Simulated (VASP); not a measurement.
# MnS, exchange constants from collinear orders: which settings are enough?

MnS, Fm-3m (no. 225), 16 atoms in the cell. PBE, DFT+U, collinear orders mapped on a Heisenberg model; PAW potentials Mn_pv, S (PBE set). VASP 6.6.1.

Wanted: order energies within 2 meV per magnetic atom.

Supercell matrix: 2, 0, 0, 0, 2, 0, 0, 0, 2; U: 4 eV on Mn d; LDAUTYPE: 2.

POSCAR:
```
MnS
1.0
    0.0000000000      5.2090000000      5.2090000000
    5.2090000000      0.0000000000      5.2090000000
    5.2090000000      5.2090000000      0.0000000000
Mn S
8 8
Direct
    0.0000000000      0.0000000000      0.0000000000
    0.0000000000      0.0000000000      0.5000000000
    0.0000000000      0.5000000000      0.0000000000
    0.0000000000      0.5000000000      0.5000000000
    0.5000000000      0.0000000000      0.0000000000
    0.5000000000      0.0000000000      0.5000000000
    0.5000000000      0.5000000000      0.0000000000
    0.5000000000      0.5000000000      0.5000000000
    0.2500000000      0.2500000000      0.2500000000
    0.2500000000      0.2500000000      0.7500000000
    0.2500000000      0.7500000000      0.2500000000
    0.2500000000      0.7500000000      0.7500000000
    0.7500000000      0.2500000000      0.2500000000
    0.7500000000      0.2500000000      0.7500000000
    0.7500000000      0.7500000000      0.2500000000
    0.7500000000      0.7500000000      0.7500000000
```

The series start from Electronic algorithm: Normal; Density mixing: linear for magnets; Projectors in real space: false; Precision mode: Accurate; SCF threshold (eV): 1e-5; Cutoff (eV): 430; k-point spacing (1/Å): 0.5. Each series keeps the choices made before it, and each single choice may use up half of a tolerance. Times cover all steps of a run.

## Electronic algorithm

| Electronic algorithm | Order energies, largest deviation (meV per magnetic atom) | Time (s) |
|---|---|---|
| Normal | 0.0 | 296 |
| Fast | 0.0 | 222 |

Chosen: Normal; no other choice that stays within half of the tolerance saves 30 % of the time.

## Density mixing

| Density mixing | Order energies, largest deviation (meV per magnetic atom) | Time (s) |
|---|---|---|
| linear for magnets | 0.0 | 296 |
| default | 0.0 | 220 |
| AMIX 0.2, AMIX_MAG 0.8 | 0.0 | 245 |

Chosen: linear for magnets.

## Projectors in real space

| Projectors in real space | Order energies, largest deviation (meV per magnetic atom) |
|---|---|
| false | 0.0 |
| Auto | 0.0 |

Chosen: false.

## Precision mode

| Precision mode | Order energies, largest deviation (meV per magnetic atom) | Time (s) |
|---|---|---|
| Accurate | 0.0 | 296 |
| Normal | 0.0 | 126 |

Chosen: Normal, the fastest of those that stay within half of the tolerance.

## SCF threshold (eV)

| SCF threshold (eV) | Order energies, largest deviation (meV per magnetic atom) | Time (s) |
|---|---|---|
| 0.0001 | 0.0 | 100 |
| 1e-5 | 0.0 | 126 |
| 1e-6 (reference) | 0.0 | 127 |

Chosen: 0.0001, the loosest value from which every tighter one stays within half of the tolerance.

## Cutoff (eV)

| Cutoff (eV) | Order energies, largest deviation (meV per magnetic atom) |
|---|---|
| 300 | 0.5 |
| 360 | 0.3 |
| 430 | 0.1 |
| 520 | 0.0 |
| 600 (reference) | 0.0 |

Chosen: 300.

## k-point spacing (1/Å)

| k-point spacing (1/Å) | Order energies, largest deviation (meV per magnetic atom) |
|---|---|
| 0.7 | 12.5 |
| 0.5 | 1.4 |
| 0.4 | 1.4 |
| 0.3 | 0.1 |
| 0.24 (reference) | 0.0 |

Chosen: 0.3.

## All choices together

| Input | Order energies, largest deviation (meV per magnetic atom) |
|---|---|
| default cutoff, precision, smearing, threshold and mixing without LASPH on a coarse mesh (naive) | 1.0 |
| chosen settings | 0.3 |
| reference settings throughout | 0.0 |

The tolerance is met.

Values of the reference run: Order energies: 0, -56.8, -20.6, -39.3 meV per magnetic atom, against the parallel order.

## The input

INCAR.step1:
```
SYSTEM = MnS
  PREC = Normal
  ENCUT = 300
  EDIFF = 1E-4
  NELM = 200
  ALGO = Normal
  ISMEAR = 0
  SIGMA = 0.05
  LREAL = .FALSE.
  LASPH = .TRUE.
  LMAXMIX = 4
  LORBIT = 11
  LWAVE = .FALSE.
  LCHARG = .FALSE.
  GGA = PE
  ISPIN = 2
  AMIX = 0.2
  BMIX = 1E-4
  AMIX_MAG = 0.8
  BMIX_MAG = 1E-4
  LDAU = .TRUE.
  LDAUTYPE = 2
  LDAUL = 2 -1
  LDAUU = 4 0
  LDAUJ = 0 0
  LDAUPRINT = 1
  MAGMOM = 5 5 5 5 5 5 5 5 0 0 0 0 0 0 0 0
```

INCAR.step2, as INCAR.step1 but for:
```
- MAGMOM = 5 5 5 5 5 5 5 5 0 0 0 0 0 0 0 0
+ MAGMOM = 5 5 5 5 -5 -5 -5 -5 0 0 0 0 0 0 0 0
```

INCAR.step3 to INCAR.step4 change the same tag again: MAGMOM = 5 5 -5 -5 -5 -5 5 5 0 0 0 0 0 0 0 0, 5 5 5 -5 -5 5 -5 -5 0 0 0 0 0 0 0 0.

KPOINTS:
```
Automatic mesh
0
Gamma
  4 4 4
  0 0 0
```

Commands (each step's output is kept before the next begins):
```
cat potpaw_PBE.64/Mn_pv/POTCAR potpaw_PBE.64/S/POTCAR > POTCAR
cp INCAR.step1 INCAR
mpirun -np 8 vasp_std > vasp.out
rm WAVECAR CHG
cp INCAR.step2 INCAR
mpirun -np 8 vasp_std > vasp.out
rm WAVECAR CHG
cp INCAR.step3 INCAR
mpirun -np 8 vasp_std > vasp.out
rm WAVECAR CHG
cp INCAR.step4 INCAR
mpirun -np 8 vasp_std > vasp.out
```

The naive input happens to agree within the tolerance here, in 88 s.

Limits: Mean-field theory gives too high a temperature for these constants; only collinear orders were run; these are results with U (4 eV on Mn d).

The chosen input took VASP 6.6.1 191 s on 8 cores (Intel Xeon Platinum 8488C (Sapphire Rapids)), a shared host.
